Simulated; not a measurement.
## Si started on a Ga site in wurtzite GaN, 96 atoms, charge +1

Computed with an electronic-structure code, DFT, PBEsol, PAW, plane waves.

Command:

```sh
dft run in.yaml --threads 8 --pin off --max-ram 118750MiB --runs-dir r --events-out ev --progress --plain --backend cuda --devices 0,
```

The input less its lattice and atoms:

```yaml
crystal:
  symmetry: { detect: false }
kpoints:
  mp_grid: { grid: [1, 1, 1], shift: [0.25, 0.25, 0.25] }
hamiltonian:
  xc: pbesol
total_charge: 1
scf:
  occupations: { method: fermi_dirac, width: 0.01 }
relax:
  f_tol: 0.03
  max_steps: 80
  escape_saddle: false
  adjacent_minimum: "off"
output:
  forces: true
  eigenvalues: true
  populations: true
  charged_corrections: { epsilon: 9.5 }
```

Start:

```xyz
96
Lattice="9.5482 0.0000 0.0000 0.0000 11.0254 0.0000 0.0000 0.0000 10.3712" Properties=species:S:1:pos:R:3 pbc="T T T"
Ga    1.5870    0.9380    2.5521
Ga    1.5748    0.9405    7.7579
Ga    9.5212    3.6962    2.5985
Ga    0.0339    3.6995    7.7930
Ga    4.7534    0.9297    2.6213
Ga    4.7949    0.9510    7.7935
Ga    3.2090    3.6692    2.6099
Ga    3.1602    3.6574    7.7861
Ga    1.5979    6.4323    2.6315
Ga    1.6042    6.4089    7.8225
Ga    0.0120    9.1746    2.6186
Ga    0.0043    9.1946    7.7752
Ga    7.9814    0.8977    2.5813
Ga    7.9292    0.9161    7.7643
Ga    6.3436    3.6896    2.5848
Ga    6.3648    3.6853    7.7702
Ga    4.7771    6.3932    2.5821
Ga    4.8324    6.4126    7.7793
Ga    3.1635    9.1678    2.5749
Ga    3.1716    9.1613    7.7989
Ga    7.9776    6.4589    2.5736
Ga    7.9326    6.4241    7.7812
Ga    6.3840    9.2064    2.5911
Ga    6.3915    9.1768    7.7769
Ga    9.5260    1.8292    5.1944
Ga    0.0052    1.8296    0.0192
Ga    3.1937    1.8361    5.2282
Ga    3.2057    1.8487   10.3544
Ga    1.5969    4.6002    5.1829
Ga    1.5936    4.5652    0.0161
Ga    0.0171    7.3407    5.2045
Ga    9.5397    7.3191    0.0102
Ga    6.3866    1.8450    5.2053
Ga    6.3684    1.8847    0.0445
Ga    4.8189    4.6420   10.3624
Ga    3.1949    7.3603    5.1750
Ga    3.1604    7.3295   10.3678
Ga    1.6072   10.1085    5.1593
Ga    1.6063   10.1194    0.0242
Ga    7.9264    4.6146    5.1751
Ga    7.9449    4.5857   10.3642
Ga    6.3686    7.3331    5.1631
Ga    6.3447    7.3661    0.0422
Ga    4.7849   10.1033    5.1810
Ga    4.7922   10.1171    0.0049
Ga    7.9526   10.1218    5.1936
Ga    7.9436   10.0887    0.0071
N     9.5261    1.8314    1.9445
N     9.5398    1.8199    7.1356
N     3.1780    1.8294    1.9646
N     3.1767    1.8448    7.1423
N     1.5802    4.5783    1.9807
N     1.5578    4.5936    7.1168
N     0.0345    7.3204    1.9738
N     0.0155    7.3626    7.1196
N     6.3590    1.8420    1.9509
N     6.3412    1.8173    7.1391
N     4.8244    4.5875    1.9446
N     4.7525    4.5847    7.1259
N     3.1944    7.3513    1.9598
N     3.1719    7.3190    7.1372
N     1.5747   10.0749    1.9495
N     1.5706   10.1208    7.1393
N     7.9223    4.6025    1.9402
N     7.9460    4.6185    7.1444
N     6.3821    7.3362    1.9581
N     6.3361    7.3874    7.1373
N     4.8014   10.1018    1.9480
N     4.7908   10.1008    7.1691
N     7.9282   10.1030    1.9968
N     7.9727   10.1347    7.1410
N     1.5699    0.9063    4.5583
N     1.5817    0.9374    9.7271
N     0.0021    3.7025    4.5492
N     0.0285    3.7277    9.7405
N     4.8011    0.9406    4.5299
N     4.8090    0.8968    9.7138
N     3.2196    3.6529    4.5480
N     3.1921    3.6755    9.7282
N     1.6017    6.4437    4.5468
N     1.6056    6.4464    9.7405
N     9.5469    9.1591    4.5640
N     0.0099    9.1793    9.7174
N     7.9202    0.9427    4.5691
N     7.9851    0.8997    9.7245
N     6.3708    3.6821    4.5522
N     6.3572    3.6690    9.7486
N     4.7980    6.4165    4.5219
N     4.8059    6.4549    9.7145
N     3.1952    9.1751    4.5086
N     3.1909    9.2080    9.7687
N     7.9583    6.4278    4.5366
N     7.9539    6.4081    9.7292
N     6.3882    9.1642    4.5695
N     6.3732    9.1634    9.7335
Si    4.7755    4.5595    5.1805
```

Steps:

```
 step  energy less the first (eV)  largest force component (eV/Å)
start                       0.000                           2.929
    1                      -1.404                           1.836
    2                      -1.958                           0.319
    3                      -1.969                           0.160
    4                      -1.971                           0.015
    5                      -1.971                           0.015
```

End:

```xyz
96
Lattice="9.5482 0.0000 0.0000 0.0000 11.0254 0.0000 0.0000 0.0000 10.3712" Properties=species:S:1:pos:R:3 pbc="T T T"
Ga    1.5958    0.9202    2.5933
Ga    1.5937    0.9160    7.7860
Ga    0.0028    3.6686    2.5915
Ga    0.0027    3.6704    7.7884
Ga    4.7768    0.9161    2.5903
Ga    4.7767    0.9134    7.7912
Ga    3.2006    3.6838    2.5913
Ga    3.1773    3.6706    7.7593
Ga    1.5912    6.4333    2.5901
Ga    1.5893    6.4345    7.7905
Ga    0.0027    9.1929    2.5955
Ga    0.0026    9.1926    7.7826
Ga    7.9578    0.9203    2.5934
Ga    7.9598    0.9164    7.7861
Ga    6.3529    3.6838    2.5912
Ga    6.3762    3.6707    7.7598
Ga    4.7768    6.4124    2.5909
Ga    4.7770    6.4395    7.7604
Ga    3.1886    9.1851    2.5935
Ga    3.1850    9.1883    7.7861
Ga    7.9624    6.4334    2.5903
Ga    7.9642    6.4343    7.7907
Ga    6.3651    9.1853    2.5937
Ga    6.3687    9.1886    7.7862
Ga    0.0034    1.8338    5.1967
Ga    0.0034    1.8341    0.0043
Ga    3.2064    1.8364    5.1984
Ga    3.1873    1.8423    0.0010
Ga    1.5944    4.6106    5.1967
Ga    1.5985    4.5923    0.0019
Ga    0.0033    7.3634    5.1909
Ga    0.0033    7.3553    0.0037
Ga    6.3481    1.8363    5.1986
Ga    6.3674    1.8423    0.0012
Ga    4.7775    4.5932   10.3592
Ga    3.1753    7.3309    5.1975
Ga    3.1900    7.3455    0.0005
Ga    1.6048   10.1081    5.1892
Ga    1.5964   10.1059    0.0053
Ga    7.9604    4.6110    5.1970
Ga    7.9565    4.5923    0.0023
Ga    6.3794    7.3316    5.1976
Ga    6.3648    7.3456    0.0008
Ga    4.7774   10.0964    5.1944
Ga    4.7774   10.1036    0.0041
Ga    7.9504   10.1085    5.1893
Ga    7.9586   10.1060    0.0054
N     0.0032    1.8346    1.9584
N     0.0032    1.8366    7.1458
N     3.1881    1.8517    1.9656
N     3.1896    1.8382    7.1405
N     1.6032    4.5873    1.9680
N     1.5930    4.5956    7.1392
N     0.0031    7.3519    1.9570
N     0.0030    7.3515    7.1427
N     6.3665    1.8516    1.9657
N     6.3647    1.8384    7.1407
N     4.7772    4.5929    1.9372
N     4.7774    4.5930    6.9813
N     3.1967    7.3402    1.9652
N     3.1846    7.3452    7.1399
N     1.5992   10.1068    1.9608
N     1.5982   10.1070    7.1402
N     7.9514    4.5873    1.9683
N     7.9611    4.5952    7.1393
N     6.3580    7.3403    1.9656
N     6.3701    7.3454    7.1400
N     4.7774   10.1070    1.9572
N     4.7772   10.1053    7.1447
N     7.9555   10.1069    1.9609
N     7.9563   10.1075    7.1404
N     1.6104    0.9393    4.5506
N     1.5977    0.9206    9.7380
N     0.0025    3.6757    4.5508
N     0.0024    3.6759    9.7407
N     4.7763    0.9128    4.5451
N     4.7765    0.9194    9.7413
N     3.3129    3.7512    4.5983
N     3.1930    3.6807    9.7075
N     1.5900    6.4309    4.5441
N     1.5941    6.4296    9.7409
N     0.0025    9.2019    4.5500
N     0.0024    9.1910    9.7352
N     7.9426    0.9395    4.5507
N     7.9553    0.9207    9.7382
N     6.2409    3.7509    4.5986
N     6.3602    3.6806    9.7078
N     4.7769    6.2786    4.5973
N     4.7766    6.4195    9.7076
N     3.1966    9.1607    4.5496
N     3.1861    9.1820    9.7378
N     7.9627    6.4312    4.5444
N     7.9588    6.4296    9.7412
N     6.3567    9.1613    4.5499
N     6.3671    9.1821    9.7379
Si    4.7778    4.5936    5.1877
```

Self-consistency was reached.

Time: 9.4 s of wall time on one NVIDIA GB300 with 8 processor threads, on a host shared with other runs; peak host memory 2.2 GiB.

How much energy did the relaxation gain, and which atom moved most?

1.97 eV in 5 steps, from a start with small random displacements; atom 88 (N) moved 0.16 Å, the median atom 0.03 Å (drift of the whole cell removed).

The one k point has no symmetry partners, which can distort the end along one axis.
